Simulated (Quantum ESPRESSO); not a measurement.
# TePd (P-6m2) in Quantum ESPRESSO: a series of runs, part 3 of 3

Quantum ESPRESSO 7.5. The steps go on from the part before.

### 5 Projected density of states, LDA+U

Input file pw.in:

```
&CONTROL
  calculation = 'scf'
  prefix = 'pwscf'
  outdir = './tmp'
  pseudo_dir = './pseudo'
  tprnfor = .true.
  disk_io = 'low'
/
&SYSTEM
  ibrav = 0
  nat = 2
  ntyp = 2
  ecutwfc = 45
  ecutrho = 360
  nbnd = 21
  occupations = 'smearing'
  smearing = 'gaussian'
  degauss = 0.00367493
  nosym = .true.
  starting_ns_eigenvalue(1,1,1) = 0
  starting_ns_eigenvalue(2,1,1) = 1
  starting_ns_eigenvalue(3,1,1) = 1
  starting_ns_eigenvalue(4,1,1) = 1
  starting_ns_eigenvalue(5,1,1) = 1
/
&ELECTRONS
  conv_thr = 8d-08
  electron_maxstep = 120
  mixing_beta = 0.3
  mixing_ndim = 12
  mixing_fixed_ns = 8
/
ATOMIC_SPECIES
Pd   106.4200 pd_lda_v1.4.uspp.F.UPF
Te   127.6000 te_lda_v1.uspp.F.UPF
CELL_PARAMETERS angstrom
   4.0347723400    0.0000000000    0.0000000000
  -2.0173861700    3.4942153400    0.0000000000
   0.0000000000    0.0000000000    3.9377379000
ATOMIC_POSITIONS crystal
Pd     0.0000000000    0.0000000000    0.0000000000
Te     0.6666666667    0.3333333333    0.5000000000
K_POINTS automatic
3 3 2 0 0 0
HUBBARD {atomic}
U Pd-4d 1.0
```

Input file pp_density.in:

```
&INPUTPP
  prefix = 'pwscf'
  outdir = './tmp'
  filplot = 'density.dat'
  plot_num = 0
/
&PLOT
  nfile = 1
  filepp(1) = 'density.dat'
  iflag = 3
  output_format = 6
  fileout = 'density.cube'
/
```

Input file pp_potential.in:

```
&INPUTPP
  prefix = 'pwscf'
  outdir = './tmp'
  filplot = 'potential.dat'
  plot_num = 11
/
&PLOT
  nfile = 1
  filepp(1) = 'potential.dat'
  iflag = 3
  output_format = 6
  fileout = 'potential.cube'
/
```

Input file nscf.in:

```
&CONTROL
  calculation = 'nscf'
  prefix = 'pwscf'
  outdir = './tmp'
  pseudo_dir = './pseudo'
  disk_io = 'low'
/
&SYSTEM
  ibrav = 0
  nat = 2
  ntyp = 2
  ecutwfc = 45
  ecutrho = 360
  nbnd = 21
  occupations = 'tetrahedra_opt'
  nosym = .true.
  starting_ns_eigenvalue(1,1,1) = 0
  starting_ns_eigenvalue(2,1,1) = 1
  starting_ns_eigenvalue(3,1,1) = 1
  starting_ns_eigenvalue(4,1,1) = 1
  starting_ns_eigenvalue(5,1,1) = 1
/
&ELECTRONS
  conv_thr = 1d-08
  electron_maxstep = 120
  mixing_beta = 0.3
  mixing_ndim = 12
  mixing_fixed_ns = 8
/
ATOMIC_SPECIES
Pd   106.4200 pd_lda_v1.4.uspp.F.UPF
Te   127.6000 te_lda_v1.uspp.F.UPF
CELL_PARAMETERS angstrom
   4.0347723400    0.0000000000    0.0000000000
  -2.0173861700    3.4942153400    0.0000000000
   0.0000000000    0.0000000000    3.9377379000
ATOMIC_POSITIONS crystal
Pd     0.0000000000    0.0000000000    0.0000000000
Te     0.6666666667    0.3333333333    0.5000000000
K_POINTS automatic
5 5 3 0 0 0
HUBBARD {atomic}
U Pd-4d 1.0
```

Input file projwfc.in:

```
&PROJWFC
  prefix = 'pwscf'
  outdir = './tmp'
  filpdos = 'p'
  Emin = -7
  Emax = 18
  DeltaE = 0.05
/
```

Command:

```
$ OMP_NUM_THREADS=1 pw.x -in pw.in > pw.out
$ OMP_NUM_THREADS=1 pp.x -in pp_density.in > pp_density.out
$ OMP_NUM_THREADS=1 pp.x -in pp_potential.in > pp_potential.out
$ OMP_NUM_THREADS=1 pw.x -in nscf.in > nscf.out
$ OMP_NUM_THREADS=1 projwfc.x -in projwfc.in > projwfc.out
```

It took 58 s on 1 thread of Arm Neoverse V1, shared host; peak memory 0.18 GiB.

It converged, with:

* Free energy: -3064.9367 eV
* Band gap on the k mesh: none (metal or under the smearing width)
* Loewdin charges: Pd -0.82; Te +0.86 e

Levels at points of the mesh, in eV from the Fermi level:
```csv
k point,band 9,band 10,band 11,band 12,band 13,band 14
"(0.00, 0.00, 0.00)",-2.51,-1.72,0.24,0.24,0.96,5.62
"(0.00, 0.00, -0.50)",-2.75,-2.20,0.36,0.36,4.50,5.57
```

States per cell in windows of 0.5 eV (zero at the Fermi level; states under -8 eV left out):
```
from (eV)  total  Pd#1 d wfc2  Te#2 p wfc2  Pd#1 p wfc4  Pd#1 s wfc3  Te#2 s wfc1  Pd#1 p wfc1
     -8.0   0.00         0.00         0.00         0.00         0.00         0.00         0.00
     -7.5   0.00         0.00         0.00         0.00         0.00         0.00         0.00
     -7.0   0.00         0.00         0.00         0.00         0.00         0.00         0.00
     -6.5   0.00         0.00         0.00         0.00         0.00         0.00         0.00
     -6.0   0.00         0.00         0.00         0.00         0.00         0.00         0.00
     -5.5   0.00         0.00         0.00         0.00         0.00         0.00         0.00
     -5.0   0.54         0.10         0.31         0.04         0.09         0.01         0.00
     -4.5   1.23         0.35         0.66         0.09         0.12         0.01         0.00
     -4.0   1.03         0.38         0.50         0.12         0.02         0.01         0.00
     -3.5   2.00         1.12         0.72         0.13         0.03         0.00         0.00
     -3.0   1.36         1.04         0.27         0.04         0.01         0.00         0.00
     -2.5   2.89         2.71         0.09         0.06         0.02         0.00         0.00
     -2.0   2.66         2.33         0.17         0.04         0.06         0.05         0.00
     -1.5   0.85         0.52         0.21         0.04         0.05         0.02         0.00
     -1.0   1.14         0.59         0.38         0.10         0.03         0.03         0.00
     -0.5   0.29         0.11         0.15         0.02         0.00         0.01         0.00
      0.0   1.02         0.33         0.61         0.07         0.01         0.00         0.00
      0.5   0.89         0.24         0.60         0.04         0.00         0.00         0.00
      1.0   0.05         0.01         0.04         0.00         0.00         0.00         0.00
      1.5   0.09         0.00         0.01         0.01         0.07         0.00         0.00
      2.0   0.33         0.01         0.03         0.05         0.22         0.01         0.00
      2.5   0.42         0.01         0.05         0.08         0.23         0.03         0.00
      3.0   0.48         0.01         0.07         0.10         0.22         0.05         0.00
      3.5   0.36         0.01         0.06         0.08         0.16         0.04         0.00
      4.0   0.45         0.01         0.08         0.18         0.13         0.02         0.00
      4.5   0.46         0.01         0.07         0.24         0.06         0.01         0.00
      5.0   0.54         0.01         0.08         0.27         0.06         0.02         0.00
      5.5   0.77         0.01         0.09         0.31         0.11         0.04         0.00
      6.0   0.13         0.00         0.02         0.04         0.03         0.01         0.00
      6.5   0.78         0.00         0.09         0.43         0.01         0.02         0.00
      7.0   1.11         0.01         0.06         0.59         0.02         0.01         0.00
      7.5   1.50         0.01         0.15         0.76         0.07         0.04         0.00
```

Eigenvalues of the final occupation matrices:
| site | spin | trace | eigenvalues |
| --- | --- | --- | --- |
| Pd 1 4d | each | 4.79 | 0.92 0.92 0.98 0.98 0.99 |

Caveat: the k mesh is coarse (spacing up to 0.80 Å⁻¹), so the values aren't converged; U without spin polarisation on a metal has little footing; the U is typed as a test and isn't derived for this compound. Spin-orbit coupling is left out, which matters for the levels of Te.

### 6 Single point, LDA+U, collinear spin, zero start

Edit pw.in of step 5 so:

```diff
@@ -6,3 +6,3 @@
   tprnfor = .true.
-  disk_io = 'low'
+  disk_io = 'nowf'
 /
@@ -18,2 +18,6 @@
   degauss = 0.00367493
+  nspin = 2
+  starting_magnetization(1) = 0
+  starting_magnetization(2) = 0
+  tot_magnetization = 0
   nosym = .true.
@@ -24,2 +28,7 @@
   starting_ns_eigenvalue(5,1,1) = 1
+  starting_ns_eigenvalue(1,2,1) = 0
+  starting_ns_eigenvalue(2,2,1) = 1
+  starting_ns_eigenvalue(3,2,1) = 1
+  starting_ns_eigenvalue(4,2,1) = 1
+  starting_ns_eigenvalue(5,2,1) = 1
 /
@@ -30,3 +39,3 @@
   mixing_ndim = 12
-  mixing_fixed_ns = 8
+  mixing_fixed_ns = 5
 /
```

Potentials or basis: GBRV 1.5 LDA.

Command:

```
$ OMP_NUM_THREADS=1 pw.x -in pw.in > pw.out
```

pw.out:

```text
This program is part of the open-source Quantum ESPRESSO suite
     for quantum simulation of materials; please cite
[... 6 lines left out ...]
     --------------------
     sticks:   dense  smooth     PW     G-vecs:    dense   smooth      PW
     Sum        1429     721    211                43161    15295    2567

     Using Slab Decomposition

     bravais-lattice index     =            0
     lattice parameter (alat)  =       7.6246  a.u.
     unit-cell volume          =     374.6382 (a.u.)^3
     number of atoms/cell      =            2
     number of atomic types    =            2
     number of electrons       =        22.00 (up:  11.00, down:  11.00)
     number of Kohn-Sham states=           21
     kinetic-energy cutoff     =      45.0000  Ry
     charge density cutoff     =     360.0000  Ry
     scf convergence threshold =      8.0E-08
     mixing beta               =       0.3000
     number of iterations used =           12  plain     mixing
     Exchange-correlation= SLA  PZ   NOGX NOGC
                           (   1   1   0   0   0   0   0)
     Hubbard projectors: atomic
     Hubbard parameters of DFT+U (Dudarev formulation) in eV:
     U(Pd-4d) =  1.0000

     Internal variables: lda_plus_u =T, lda_plus_u_kind = 0
[... 603 lines left out ...]

   -41.4521 -41.3058 -41.3046  -3.2488   3.1111   4.1891   4.4865   5.5621
     5.7976   6.0964   6.7244   8.8039  10.0147  13.1252  13.9972  15.3501
    18.1234  19.9193  21.8165  23.2546  23.6863

     the spin up/dw Fermi energies are     8.1691    8.1691 ev

!    total energy              =    -225.26869101 Ry
     estimated scf accuracy    <       0.00000003 Ry
     smearing contrib. (-TS)   =      -0.00038045 Ry
     internal energy E=F+TS    =    -225.26831056 Ry

     The total energy is F=E-TS. E is the sum of the following terms:
     one-electron contribution =    -112.06438541 Ry
     hartree contribution      =      66.84620975 Ry
     xc contribution           =     -45.35047444 Ry
     ewald contribution        =    -134.71431513 Ry
     Hubbard energy            =       0.01465466 Ry

     total magnetization       =    -0.00 Bohr mag/cell
     absolute magnetization    =     0.00 Bohr mag/cell

     convergence has been achieved in  19 iterations

     negative rho (up, down):  3.579E-02 3.579E-02

     Forces acting on atoms (cartesian axes, Ry/au):

     atom    1 type  1   force =    -0.00000128   -0.00000003    0.00000110
     atom    2 type  2   force =     0.00000128    0.00000003   -0.00000110

     Total force =     0.000002     Total SCF correction =     0.000010
     SCF correction compared to forces is large: reduce conv_thr to get better values

=------------------------------------------------------------------------------=
   JOB DONE.
=------------------------------------------------------------------------------=
```

Wall time 32 s (1 thread of Arm Neoverse V1, shared host); peak memory 0.19 GiB.

Results:

```
Free energy                                           : -3064.9367 eV
Net moment                                            : 0.00 μB per cell
Absolute moment                                       : 0.00 μB per cell
Valence electrons inside the program's atomic spheres : Pd 14.90; Te 3.79
```

Eigenvalues of the final occupation matrices:
```csv
site,spin,trace,eigenvalues
Pd 1 4d,1,4.79,0.92 0.92 0.98 0.98 0.99
Pd 1 4d,2,4.79,0.92 0.92 0.98 0.98 0.99
```

Caveat: the k mesh is coarse (spacing up to 0.80 Å⁻¹), so the values aren't converged; the total moment is fixed, so each spin has its own Fermi level; the U is typed as a test and isn't derived for this compound.

### 7 Summary

| task | spin | fixed moment (μB) | magnetic state asked for | moments locked | formal shell electrons | SCF threshold | iterations with occupations held | gap on the mesh (eV) | moment (μB) |
| --- | --- | --- | --- | --- | --- | --- | --- | --- | --- |
| single point | collinear, antiferromagnetic start | - | afm_doubled | none | 1 d8, 3 d8 | 1.6e-07 Ry | - | none | 0.00 |
| projected density of states | collinear, ferromagnetic start | 2.0 | fm | total | 1 d8 | 8e-08 Ry | 5 | - | 2.00 |
| projected density of states | off | - | nm | none | 1 d8 | 8e-08 Ry | 8 | none | - |
| single point | collinear, zero start | 0.0 | nm_spin | total | 1 d8 | 8e-08 Ry | 5 | - | 0.00 |

Alike in all rows: level LDA+U; potentials or basis GBRV 1.5 LDA; Pd d U = 1 eV; cell as given; k mesh 3 × 3 × 2; cutoff (eV) 612; smearing gaussian 0.05 eV; the mesh is coarse, so values aren't converged.

Caveats: all runs use coarse meshes; the U is typed as a test and isn't derived for this compound; the total moment is fixed, so each spin has its own Fermi level (some runs); U without spin polarisation on a metal has little footing (some runs).

Total energies depend on the potentials used, so only differences within one code and one set of settings carry meaning.
